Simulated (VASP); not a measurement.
# Rh₃₂H: training a force field on the fly along a reaction coordinate

Rh₃₂H, defect, 33 atoms in the cell. PBE, machine-learned force field trained on the fly; PAW potentials Rh, H (PBE set).

## Input

INCAR.step1:
```
SYSTEM = HRh32
ALGO = Fast
ANDERSEN_PROB = 0.1
EDIFF = 1E-5
ENCUT = 280
IBRION = 0
INCREM = 0.0
ISIF = 2
ISMEAR = 1
ISYM = 0
LCHARG = .FALSE.
LREAL = Auto
LWAVE = .FALSE.
MDALGO = 1
ML_CTIFOR = 1E-6
ML_ICRITERIA = 0
ML_LMLFF = .TRUE.
ML_MODE = train
ML_NMDINT = 1
NELM = 100
NELMIN = 4
NSW = 80
POTIM = 1.0
PREC = Normal
RANDOM_SEED = 772777 0 0
SIGMA = 0.2
TEBEG = 300
```

INCAR.step2:
```
SYSTEM = HRh32
ALGO = Fast
ANDERSEN_PROB = 0.1
EDIFF = 1E-5
ENCUT = 280
IBRION = 0
INCREM = 0.00065743453
ISIF = 2
ISMEAR = 1
ISYM = 0
LCHARG = .FALSE.
LREAL = Auto
LWAVE = .FALSE.
MDALGO = 1
ML_CTIFOR = 0.02
ML_LMLFF = .TRUE.
ML_MODE = train
NELM = 100
NELMIN = 4
NSW = 3000
POTIM = 1.0
PREC = Normal
RANDOM_SEED = 495575 0 0
SIGMA = 0.2
TEBEG = 390
```

INCAR.step3, as INCAR.step2 but for:
```
- INCREM = 0.00065743453
- RANDOM_SEED = 495575 0 0
+ INCREM = -0.00065743453
+ RANDOM_SEED = 633988 0 0
```

INCAR.step4:
```
SYSTEM = HRh32
ALGO = Fast
EDIFF = 1E-5
ENCUT = 280
ISMEAR = 1
ISYM = 0
LCHARG = .FALSE.
LREAL = Auto
LWAVE = .FALSE.
ML_LMLFF = .TRUE.
ML_MODE = refit
NELM = 100
NELMIN = 4
PREC = Normal
SIGMA = 0.2
```

INCAR.step5:
```
SYSTEM = HRh32
ANDERSEN_PROB = 0.02
ENCUT = 280
IBRION = 0
INCREM = 0.0005478621
ISIF = 2
ISMEAR = 1
ISYM = 0
LBLUEOUT = .TRUE.
LCHARG = .FALSE.
LWAVE = .FALSE.
MDALGO = 1
ML_LMLFF = .TRUE.
ML_MODE = run
ML_OUTBLOCK = 10
NSW = 3600
NWRITE = 0
POTIM = 1.0
PREC = Normal
RANDOM_SEED = 30985 0 0
SIGMA = 0.2
TEBEG = 300
```

INCAR.step6:
```
SYSTEM = HRh32
ENCUT = 280
IBRION = -1
ISMEAR = 1
ISYM = 0
LCHARG = .FALSE.
LWAVE = .FALSE.
ML_LMLFF = .TRUE.
ML_MODE = run
NSW = 0
NWRITE = 2
PREC = Normal
SIGMA = 0.2
```

INCAR.step7:
```
SYSTEM = HRh32
ALGO = Fast
EDIFF = 1E-5
ENCUT = 280
ISMEAR = 1
ISYM = 0
LCHARG = .FALSE.
LREAL = Auto
LWAVE = .FALSE.
NELM = 100
NELMIN = 4
PREC = Normal
SIGMA = 0.2
```

KPOINTS.step1:
```
k-points
0
Monkhorst-Pack
  2 2 2
```

KPOINTS.step5:
```
k-points
0
Gamma
  1 1 1
```

KPOINTS.step8:
```
k-points
0
Gamma
  3 3 3
```

ICONST:
```
X 4 0
Y 4 0
Z 4 0
X 8 0
Y 8 0
Z 8 0
X 23 0
Y 23 0
Z 23 0
X 24 0
Y 24 0
Z 24 0
X 30 0
Y 30 0
Z 30 0
X 32 0
Y 32 0
Z 32 0
X 33 0
Y 33 0
Z 33 0
S 0.73048281 -0.73048281 -0.73048281 0.73048281 -0.73048281 -0.73048281 0.73048281 -0.73048281 -0.73048281 0.73048281 -0.73048281 -0.73048281 0.73048281 -0.73048281 -0.73048281 0.73048281 -0.73048281 -0.73048281 -4.38289683 4.38289683 4.38289683 0
```

POSCAR.step1:
```
HRh32
1.0
    7.5914000000      0.0000000000      0.0000000000
    0.0000000000      7.5914000000      0.0000000000
    0.0000000000      0.0000000000      7.5914000000
Rh H
32 1
Selective dynamics
Direct
    0.8125000000      0.9375000000      0.9375000000  T T T
    0.8125000000      0.9375000000      0.4375000000  T T T
    0.8125000000      0.4375000000      0.9375000000  T T T
    0.8125000000      0.4375000000      0.4375000000  T T T
    0.3125000000      0.9375000000      0.9375000000  T T T
    0.3125000000      0.9375000000      0.4375000000  T T T
    0.3125000000      0.4375000000      0.9375000000  T T T
    0.3125000000      0.4375000000      0.4375000000  T T T
    0.8125000000      0.1875000000      0.1875000000  T T T
    0.8125000000      0.1875000000      0.6875000000  T T T
    0.8125000000      0.6875000000      0.1875000000  T T T
    0.8125000000      0.6875000000      0.6875000000  T T T
    0.3125000000      0.1875000000      0.1875000000  T T T
    0.3125000000      0.1875000000      0.6875000000  T T T
    0.3125000000      0.6875000000      0.1875000000  T T T
    0.3125000000      0.6875000000      0.6875000000  T T T
    0.0625000000      0.9375000000      0.1875000000  F F F
    0.0625000000      0.9375000000      0.6875000000  T T T
    0.0625000000      0.4375000000      0.1875000000  T T T
    0.0625000000      0.4375000000      0.6875000000  T T T
    0.5625000000      0.9375000000      0.1875000000  T T T
    0.5625000000      0.9375000000      0.6875000000  T T T
    0.5625000000      0.4375000000      0.1875000000  T T T
    0.5625000000      0.4375000000      0.6875000000  T T T
    0.0625000000      0.1875000000      0.9375000000  T T T
    0.0625000000      0.1875000000      0.4375000000  T T T
    0.0625000000      0.6875000000      0.9375000000  T T T
    0.0625000000      0.6875000000      0.4375000000  T T T
    0.5625000000      0.1875000000      0.9375000000  T T T
    0.5625000000      0.1875000000      0.4375000000  T T T
    0.5625000000      0.6875000000      0.9375000000  T T T
    0.5625000000      0.6875000000      0.4375000000  T T T
    0.5750000000      0.4250000000      0.4250000000  T T T
```

POSCAR.step6:
```
HRh32
   1.00000000000000
     7.5914000000000001    0.0000000000000000    0.0000000000000000
     0.0000000000000000    7.5914000000000001    0.0000000000000000
     0.0000000000000000    0.0000000000000000    7.5914000000000001
  Rh              H
    32     1
Selective dynamics
Direct
  0.8004604900    0.9294114300    0.9494936100  T T T
  0.8107573100    0.9373175300    0.4489206000  T T T
  0.7915606400    0.4375671400    0.9409112800  T T T
  0.8091637600    0.4251653000    0.4426694800  T T T
  0.3076631500    0.9338170400    0.9433646100  T T T
  0.2935682500    0.9298979400    0.4520145700  T T T
  0.2886945800    0.4390989700    0.9503700800  T T T
  0.2957159300    0.4374381600    0.4351803200  T T T
  0.8078844300    0.1936450500    0.1907514200  T T T
  0.8038419900    0.1874892000    0.7019735100  T T T
  0.8024374000    0.6896564100    0.1977378700  T T T
  0.8071692500    0.6887562600    0.6866727000  T T T
  0.2969767600    0.1869120600    0.1909690000  T T T
  0.2957185400    0.1870801400    0.6904063300  T T T
  0.2963165600    0.6836719700    0.1917421600  T T T
  0.3087277100    0.6874632100    0.7007086100  T T T
  0.0625000000    0.9375000000    0.1875000000  F F F
  0.0554284900    0.9392552800    0.6981437900  T T T
  0.0465972800    0.4360055000    0.1847743700  T T T
  0.0459033100    0.4343255400    0.6955887300  T T T
  0.5523510900    0.9428924800    0.1974095700  T T T
  0.5479324500    0.9419302200    0.6982986900  T T T
  0.5433114000    0.4238958700    0.1833144000  T T T
  0.5502069600    0.4562981500    0.6941014500  T T T
  0.0545396100    0.1729237100    0.9295088000  T T T
  0.0446733200    0.1773274400    0.4448764600  T T T
  0.0447035700    0.6819998500    0.9404753300  T T T
  0.0501346400    0.6800588100    0.4428248500  T T T
  0.5470636800    0.1814655300    0.9387782300  T T T
  0.5439021500    0.1786195300    0.4629582700  T T T
  0.5496846100    0.6955934600    0.9432771600  T T T
  0.5530472200    0.6858327000    0.4442912200  T T T
  0.5521243500    0.4510974600    0.4288692800  T T T
```

POSCAR.step9:
```
HRh32
   1.00000000000000
     7.5914000000000001    0.0000000000000000    0.0000000000000000
     0.0000000000000000    7.5914000000000001    0.0000000000000000
     0.0000000000000000    0.0000000000000000    7.5914000000000001
  Rh              H
    32     1
Selective dynamics
Direct
  0.8170591900    0.9368376500    0.9361744000  T T T
  0.8105228200    0.9488600400    0.4441976100  T T T
  0.8204926600    0.4395402800    0.9410038300  T T T
  0.8252286200    0.4457181800    0.4287410300  T T T
  0.3211751900    0.9288105300    0.9363355300  T T T
  0.3090684300    0.9526889900    0.4336538800  T T T
  0.3156905600    0.4398970300    0.9310299600  T T T
  0.3017420600    0.4337572500    0.4282590000  T T T
  0.8226015400    0.1846036400    0.1771604200  T T T
  0.8366727900    0.1872267500    0.6799641400  T T T
  0.8127199700    0.6833824400    0.1888689500  T T T
  0.8220090700    0.6881976900    0.6919229500  T T T
  0.3047417000    0.1872093300    0.1877092700  T T T
  0.3217084400    0.1881689200    0.6955665200  T T T
  0.3197900900    0.6952889300    0.1982915400  T T T
  0.3177036200    0.6793739600    0.6833144500  T T T
  0.0625000000    0.9375000000    0.1875000000  F F F
  0.0654373800    0.9377719200    0.6864082700  T T T
  0.0661017500    0.4536672600    0.1717973200  T T T
  0.0658987700    0.4445619000    0.6817097100  T T T
  0.5629540600    0.9410930600    0.1834051500  T T T
  0.5702221100    0.9437874000    0.6882369800  T T T
  0.5799104800    0.4343335100    0.1907786000  T T T
  0.5814541400    0.4388543200    0.6846630700  T T T
  0.0691742100    0.1846176700    0.9387573800  T T T
  0.0604687000    0.2002492600    0.4371900800  T T T
  0.0575747700    0.7007243500    0.9387270600  T T T
  0.0675021300    0.7074607900    0.4360885100  T T T
  0.5609538400    0.1850131700    0.9472884400  T T T
  0.5656425700    0.1864880800    0.4413211000  T T T
  0.5715010000    0.6915106500    0.9389731800  T T T
  0.5707406200    0.7109288200    0.4366780400  T T T
  0.4956728900    0.5068185500    0.4823445500  T T T
```

Commands (each step's output is kept before the next begins):
```
cat potpaw_PBE.64/Rh/POTCAR potpaw_PBE.64/H/POTCAR > POTCAR
cp INCAR.step1 INCAR
cp KPOINTS.step1 KPOINTS
cp POSCAR.step1 POSCAR
mpirun -np 8 vasp_std > vasp.out
cp ML_ABN ../ML_AB
cp CONTCAR POSCAR
cp ../ML_AB ML_AB
cp INCAR.step2 INCAR
mpirun -np 8 vasp_std > vasp.out
cp ML_ABN ../ML_AB
cp CONTCAR POSCAR
cp ../ML_AB ML_AB
cp INCAR.step3 INCAR
mpirun -np 8 vasp_std > vasp.out
cp ML_ABN ../ML_AB
cp ML_FFN ../ML_FF.bayes
cp CONTCAR POSCAR
cp ../ML_AB ML_AB
cp INCAR.step4 INCAR
mpirun -np 8 vasp_std > vasp.out
cp ML_FFN ../ML_FF
cp ../ML_FF ML_FF
cp INCAR.step5 INCAR
cp KPOINTS.step5 KPOINTS
mpirun -np 8 vasp_gam > vasp.out
cp XDATCAR ../XDATCAR.path
# POSCAR: frame 29 of ../XDATCAR.path
cp INCAR.step6 INCAR
cp POSCAR.step6 POSCAR
mpirun -np 8 vasp_gam > vasp.out
rm ML_AB
# POSCAR: frame 29 of ../XDATCAR.path
cp INCAR.step7 INCAR
cp KPOINTS.step1 KPOINTS
mpirun -np 8 vasp_std > vasp.out
# POSCAR: frame 29 of ../XDATCAR.path
cp KPOINTS.step8 KPOINTS
mpirun -np 8 vasp_std > vasp.out
# POSCAR: frame 180 of ../XDATCAR.path
cp INCAR.step6 INCAR
cp KPOINTS.step5 KPOINTS
cp POSCAR.step9 POSCAR
mpirun -np 8 vasp_gam > vasp.out
# POSCAR: frame 180 of ../XDATCAR.path
cp INCAR.step7 INCAR
cp KPOINTS.step1 KPOINTS
mpirun -np 8 vasp_std > vasp.out
# POSCAR: frame 180 of ../XDATCAR.path
cp KPOINTS.step8 KPOINTS
mpirun -np 8 vasp_std > vasp.out
```

## Result

- Force error of the fit (eV/Å): 0.032
- Energy error of the fit (eV/atom): 0.0004
- DFT steps: 221

The training runs are MD at 300 to 390 K, 6.1 ps in all.

Reaction coordinate: interstitial H hopping to the next void.

Between a frame near the start and one halfway, the force field gives 0.391 eV and DFT 0.396 eV (0.420 eV on a denser k mesh).

ICONST:
```
X 4 0
Y 4 0
Z 4 0
X 8 0
Y 8 0
Z 8 0
X 23 0
Y 23 0
Z 23 0
X 24 0
Y 24 0
Z 24 0
X 30 0
Y 30 0
Z 30 0
X 32 0
Y 32 0
Z 32 0
X 33 0
Y 33 0
Z 33 0
S 0.73048281 -0.73048281 -0.73048281 0.73048281 -0.73048281 -0.73048281 0.73048281 -0.73048281 -0.73048281 0.73048281 -0.73048281 -0.73048281 0.73048281 -0.73048281 -0.73048281 0.73048281 -0.73048281 -0.73048281 -4.38289683 4.38289683 4.38289683 0
```

ML_LOGFILE.step1:
```
# STATUS This line describes the overall status of each step.
# STATUS
# STATUS nstep ..... MD time step or input structure counter
# STATUS state ..... One-word description of step action
# STATUS             - "accurate"  (1) : Errors are low, force field is used
# STATUS             - "threshold" (2) : Errors exceeded threshold, structure is sampled from ab initio
# STATUS             - "learning"  (3) : Stored configurations are used for training force field
# STATUS             - "critical"  (4) : Errors are high, ab initio sampling and learning is enforced
# STATUS             - "predict"   (5) : Force field is used in prediction mode only, no error checking
# STATUS             - "predfast"  (6) : Prediction mode only, no error checking, no error estimates
# STATUS             - "interval"  (7) : Errors exceeded threshold, but too close to last sampling (ML_NMDINT)
# STATUS is ........ Integer representation of above one-word description (integer in parenthesis)
# STATUS doabin .... Perform ab initio calculation (T/F)
# STATUS iff ....... Force field available (T/F, False after startup hints to possible convergence problems)
[... 34 lines left out ...]
BEEF                   77   1.95465400E-06   6.15146892E-03   2.42943256E-03   1.00000000E-06   7.50601355E-02   5.03573349E-02
BEEF                   78   1.99478574E-06   6.02499591E-03   2.42861045E-03   1.00000000E-06   7.57611043E-02   5.20611421E-02
BEEF                   79   1.91445138E-06   5.54883476E-03   2.30241455E-03   1.00000000E-06   6.96076415E-02   4.81258055E-02
BEEF                   80   1.89058176E-06   5.48460670E-03   2.31318848E-03   1.00000000E-06   6.81707702E-02   4.79975559E-02
ERR                    77   1.12061234E-04   2.39237517E-02   6.69502470E-01
ERR                    78   1.09526833E-04   2.43392531E-02   6.74612046E-01
ERR                    79   1.15399996E-04   2.32863394E-02   6.68754136E-01
ERR                    80   9.51770601E-05   2.32431638E-02   6.66391361E-01
```

ML_LOGFILE.step2:
```
# STATUS This line describes the overall status of each step.
# STATUS
# STATUS nstep ..... MD time step or input structure counter
# STATUS state ..... One-word description of step action
# STATUS             - "accurate"  (1) : Errors are low, force field is used
# STATUS             - "threshold" (2) : Errors exceeded threshold, structure is sampled from ab initio
# STATUS             - "learning"  (3) : Stored configurations are used for training force field
# STATUS             - "critical"  (4) : Errors are high, ab initio sampling and learning is enforced
# STATUS             - "predict"   (5) : Force field is used in prediction mode only, no error checking
# STATUS             - "predfast"  (6) : Prediction mode only, no error checking, no error estimates
# STATUS             - "interval"  (7) : Errors exceeded threshold, but too close to last sampling (ML_NMDINT)
# STATUS is ........ Integer representation of above one-word description (integer in parenthesis)
# STATUS doabin .... Perform ab initio calculation (T/F)
# STATUS iff ....... Force field available (T/F, False after startup hints to possible convergence problems)
[... 34 lines left out ...]
BEEF                 2997   4.05664773E-06   1.20766914E-02   4.04089236E-03   1.61722177E-02   1.55081348E-01   1.17089942E-01
BEEF                 2998   4.01524184E-06   1.17120503E-02   3.99114578E-03   1.61722177E-02   1.53048836E-01   1.16192562E-01
BEEF                 2999   3.98667708E-06   1.16152851E-02   3.96462931E-03   1.61722177E-02   1.52238468E-01   1.15192401E-01
BEEF                 3000   3.94258146E-06   1.18610726E-02   3.97410417E-03   1.61722177E-02   1.51085150E-01   1.14633327E-01
ERR                  2358   4.25200128E-04   3.29628092E-02   9.03752033E-01
ERR                  2437   4.08426630E-04   3.33441961E-02   9.10204568E-01
ERR                  2558   4.18704643E-04   3.37581221E-02   9.09989303E-01
ERR                  2979   4.31060342E-04   3.39207977E-02   9.26106608E-01
```

ML_LOGFILE.step3:
```
# STATUS This line describes the overall status of each step.
# STATUS
# STATUS nstep ..... MD time step or input structure counter
# STATUS state ..... One-word description of step action
# STATUS             - "accurate"  (1) : Errors are low, force field is used
# STATUS             - "threshold" (2) : Errors exceeded threshold, structure is sampled from ab initio
# STATUS             - "learning"  (3) : Stored configurations are used for training force field
# STATUS             - "critical"  (4) : Errors are high, ab initio sampling and learning is enforced
# STATUS             - "predict"   (5) : Force field is used in prediction mode only, no error checking
# STATUS             - "predfast"  (6) : Prediction mode only, no error checking, no error estimates
# STATUS             - "interval"  (7) : Errors exceeded threshold, but too close to last sampling (ML_NMDINT)
# STATUS is ........ Integer representation of above one-word description (integer in parenthesis)
# STATUS doabin .... Perform ab initio calculation (T/F)
# STATUS iff ....... Force field available (T/F, False after startup hints to possible convergence problems)
[... 32 lines left out ...]
SPRSC                3000       220       220 Rh       175       169 H        114       112
BEEF                 2997   3.91359275E-06   1.80961714E-02   4.25155028E-03   2.00000000E-02   2.01582029E-01   1.40855012E-01
BEEF                 2998   3.94373234E-06   1.89365752E-02   4.30566019E-03   2.00000000E-02   2.08217141E-01   1.44815002E-01
BEEF                 2999   3.97159688E-06   1.98332358E-02   4.37008041E-03   2.00000000E-02   2.14930632E-01   1.48605397E-01
BEEF                 3000   3.95908372E-06   1.92027389E-02   4.31298804E-03   2.00000000E-02   2.11060119E-01   1.46363079E-01
ERR                     0   4.20296000E-04   3.40316212E-02   9.30584085E-01
ERR                  2943   4.18543943E-04   3.40262312E-02   9.15647641E-01
ERR                  3000   4.21730649E-04   3.42503481E-02   9.27365658E-01
```

ML_LOGFILE.step4:
```
# STATUS This line describes the overall status of each step.
# STATUS
# STATUS nstep ..... MD time step or input structure counter
# STATUS state ..... One-word description of step action
# STATUS             - "accurate"  (1) : Errors are low, force field is used
# STATUS             - "threshold" (2) : Errors exceeded threshold, structure is sampled from ab initio
# STATUS             - "learning"  (3) : Stored configurations are used for training force field
# STATUS             - "critical"  (4) : Errors are high, ab initio sampling and learning is enforced
# STATUS             - "predict"   (5) : Force field is used in prediction mode only, no error checking
# STATUS             - "predfast"  (6) : Prediction mode only, no error checking, no error estimates
# STATUS             - "interval"  (7) : Errors exceeded threshold, but too close to last sampling (ML_NMDINT)
# STATUS is ........ Integer representation of above one-word description (integer in parenthesis)
# STATUS doabin .... Perform ab initio calculation (T/F)
# STATUS iff ....... Force field available (T/F, False after startup hints to possible convergence problems)
[... 19 lines left out ...]
# BEEF bee_max_stress ... Bayesian error estimate of stresses (max) (kB)
# BEEF bee_ave_stress ... Bayesian error estimate of stresses (average) (kB)
# BEEF              nstep       bee_energy    bee_max_force    bee_ave_force        threshold   bee_max_stress   bee_ave_stress
# BEEF                  2                3                4                5                6                7                8
# SPRSC This line shows the results of sparsification regarding the number
# SPRSC of reference structures and local reference configurations.
# SPRSC
STATUS                  0  learning  3      T      F         0         0
STATUS                  1  accurate  1      F      T         1         1
SPRSC                   0       220       220 Rh       169       169 H        112       112
ERR                     0   4.15441412E-04   3.23559225E-02   9.12985643E-01
```

Limits: the nuclei move classically; the supercell is small and its DFT mesh coarse.

VASP 6.6.1 took 2442 s on 8 cores (Intel Xeon 6975P-C (Granite Rapids)), a shared host.
